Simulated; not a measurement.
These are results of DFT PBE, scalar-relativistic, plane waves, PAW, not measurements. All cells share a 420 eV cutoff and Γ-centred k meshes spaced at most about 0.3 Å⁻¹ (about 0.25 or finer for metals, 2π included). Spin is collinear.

All energies are static (0 K, no zero-point motion).

Question: Which of these relaxed structures of HfVSe4 is the lowest in energy?
A.
(opposed moments near 1.0 μB)
Space group P-6m2 (No. 187). a = 3.529 Å, b = 3.529 Å, c = 14.135 Å, α = 90.00°, β = 90.00°, γ = 120.00°
| atom | site | symmetry | x | y | z |
| --- | --- | --- | --- | --- | --- |
| Hf | 1b | -6m2 | 0.0000 | 0.0000 | 0.5000 |
| V | 1a | -6m2 | 0.0000 | 0.0000 | 0.0000 |
| Se | 2i | 3m. | 0.6667 | 0.3333 | 0.6217 |
| Se | 2h | 3m. | 0.3333 | 0.6667 | 0.8901 |

B.
(parallel moments up to 1.9 μB)
Space group P4/mmm (No. 123). a = 4.537 Å, b = 4.537 Å, c = 6.397 Å, α = 90.00°, β = 90.00°, γ = 90.00°
```tsv
atom	site	symmetry	x	y	z
Hf	1c	4/mmm	0.5000	0.5000	0.0000
V	1b	4/mmm	0.0000	0.0000	0.5000
Se	4i	2mm.	0.0000	0.5000	0.2581
```

Answer: A. The other, B, lies 241 meV/atom higher. Counting Se atoms around Hf and V (those within 1.25 times the shortest such distance or 1.15 times the sum of covalent radii, 1.27 where that leaves under three): A has Hf 6, V 6; B has Hf 8, V 8. Both come from invented guesses. The lowest form computed isn't among them: it has Hf and V ordered on cadmium iodide sites, space group P-3m1 (No. 164), 25.4 Å³/atom and lies 78 meV/atom below the best shown.

Weakly bound directions are ill-defined at this level, which has no dispersion term (P-6m2), and this can change margins and order among such cells. These runs have no spin–orbit coupling, which can matter for Hf. No Hubbard U is applied to the 3d shell of V. The magnetic state reached may not be the lowest. Cells relaxed within their symmetry can be saddle points. Some types were kept out of the candidates beforehand, so the set may lack a known form.
